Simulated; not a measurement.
input.yaml

```yaml
crystal:
  lattice:
    - [0.0, 3.3005306829, 3.3005306829]
    - [3.3005306829, 0.0, 3.3005306829]
    - [3.3005306829, 3.3005306829, 0.0]
  atoms:
    - { symbol: Sc, position: [0.125, 0.125, 0.125] }
    - { symbol: Sc, position: [0.875, 0.875, 0.875] }
hamiltonian:
  xc: blyp
  pseudopotentials:
    kind: paw
    paw:
      Sc: "pseudopotentials/Sc.paw"
basis:
  ecutwfc: 420
  fft_grid_basis: typed
kpoints:
  mp_grid: { grid: [9, 9, 9], shift: [0, 0, 0] }
magnetization:
  spin_polarized: false
scf:
  occupations: { method: fermi_dirac, width: 0.1 }
  lower_state_search: "off"
output:
  stress: true
```

Output

```
Engine: dft, aarch64-unknown-linux-gnu
Pseudopotentials: kind: paw
Pseudopotential: Sc, paw, valence charge 11, recommended cutoff 420 eV (normal) 
Functional definition: BLYP
  parameter beta = 0.0042
  parameter a = 0.04918
  parameter b = 0.132
  parameter c = 0.2533
  parameter d = 0.349
  exchange = b88_x(beta = beta)
  correlation = lyp_c(a = a, b = b, c = c, d = d)
Crystal: 2 atoms, lattice volume = 71.909 Å³
Basis set: ecut = 420 eV, 1411 PW (Γ), exchange–correlation on 64×64×64 points (8 copies of the dense FFT grid, shifted against one another)
Bands: 15, of which v1, the nominal top of the filled ones, is band 11 counted from 1 (10 counted from 0)
Symmetry: 48 space group operations
Space group: Fd-3m (ITA 227), of the structure as read, at distance tolerance 4.2e-5 Å
k-points: 35 of 729
Non-local potential: Sc, projectors of the file, l = 0: 3, l = 1: 2, l = 2: 3, l = 3: 1
PAW form: soft (Blöchl's): semilocal exchange-correlation on the pseudo side does not see the compensation charge
PAW frozen core: Sc, regenerated for the run's functional, and the local potential with it (the file was generated under x = pbe(κ = 0.804, μ = 0.2195149727645171), c = pbe(β = 0.06672455060314922))
PAW one-centre angular grid: Sc, 590 points (default); XC on 64 Gauss nodes
Initial density: superposition of atomic densities (neutral atoms: chi_scale 0, normalization atom), corrected by the library's trained network
Initial wavefunctions: pseudopotential atomic-orbital guess
Functional: x = b88, c = lyp
SCF iter   1: F=—  HF=-4280.228248 eV  |F-HF|=—  |Δ(HF+E_count)|=         —  Δρ=9.14e-3  dr2=1.04e-1  ethr=1.77e-3  ⟨swp⟩=4.0  Hψ=4946  notcnv=0
automatic band count: the SCF goes on with 19 bands, as 15 were too few: the levels above may hold too much charge
SCF iter   2: F=—  HF=-4280.213779 eV  |F-HF|=—  |Δ(HF+E_count)|=   1.45e-2  Δρ=4.97e-3  dr2=3.50e-2  ethr=4.73e-4  ⟨swp⟩=2.0  Hψ=1095  notcnv=0
SCF iter   3: F=—  HF=-4280.208528 eV  |F-HF|=—  |Δ(HF+E_count)|=   5.25e-3  Δρ=9.65e-4  dr2=1.15e-3  ethr=1.59e-4  ⟨swp⟩=2.0  Hψ=1032  notcnv=0
SCF iter   4: F=—  HF=-4280.208836 eV  |F-HF|=—  |Δ(HF+E_count)|=   3.07e-4  Δρ=2.81e-4  dr2=5.57e-5  ethr=5.24e-6  ⟨swp⟩=2.1  Hψ=803  notcnv=0
SCF iter   5: F=—  HF=-4280.208909 eV  |F-HF|=—  |Δ(HF+E_count)|=   7.35e-5  Δρ=6.84e-5  dr2=4.40e-6  ethr=2.53e-7  ⟨swp⟩=2.2  Hψ=869  notcnv=0
SCF iter   6: F=—  HF=-4280.208916 eV  |F-HF|=—  |Δ(HF+E_count)|=   7.31e-6  Δρ=1.71e-5  dr2=2.17e-7  ethr=2.00e-8  ⟨swp⟩=2.0  Hψ=801  notcnv=0
SCF iter   7: F=-4280.208917 eV  HF=-4280.208917 eV  |F-HF|=2.68e-8  |Δ(HF+E_count)|=   7.56e-7  Δρ=3.38e-6  dr2=9.84e-9  ethr=4.55e-10  ⟨swp⟩=4.0  Hψ=1810  notcnv=0
SCF 1 converged in 7 iterations: F = -4280.208917 eV  dr2 = 9.84e-9
SCF converged after 7 iterations
Free energy (F): -4280.208917 eV
Harris-Foulkes:  -4280.208917 eV  (|F-HF|=2.68e-8)
Internal energy: -4280.001848 eV  (E = F + TS)
E sigma→0 (E₀):  -4280.105383 eV
Entropy (-TS):   -0.207069 eV (-103.535 meV/atom)
Fermi energy:    5.821507 eV
--- Per-component energies (eV) ---
  E_band       = -417.678817
  E_kinetic    = 520.304868
  E_local      = -2215.495427  (includes V_loc(G=0)·N_el)
  E_nonlocal   = 174.543300
  E_hartree    = 793.880317
  E_xc         = -202.186244
  E_vxc        = -249.612023  (∫ρ·V_xc dr)
  E_paw        = -1929.232735  (= ΣΔE_a)
  E_vpaw       = -235.177894  (= ΣTr[D̂ρ^β])
  E_aug_tail   = 0.000020  (compensation charges beyond the density's cutoff)
  E_ewald      = -1421.851020
  E_core_change = 0.035072  (= ΣΔE_core)
  E_smearing   = -0.207069  (= −TS)
  E_closure    = 0.000000  (closes the sum)
  Σ components = -4280.208917   (vs F -4280.208917, Δ=0.00e0)
--- Stress (GPa, compression-positive) ---
        0.814799      -0.000000       0.000000
        0.000000       0.814799      -0.000000
        0.000000       0.000000       0.814799
  P = ⅓ Tr σ = 0.8148 GPa (8.148 kbar)
```

Cost: the BLYP equation of state behind this (2 atoms in its input) took 1.3 s of wall time on 2 threads (processor not recorded). The program was a development build.
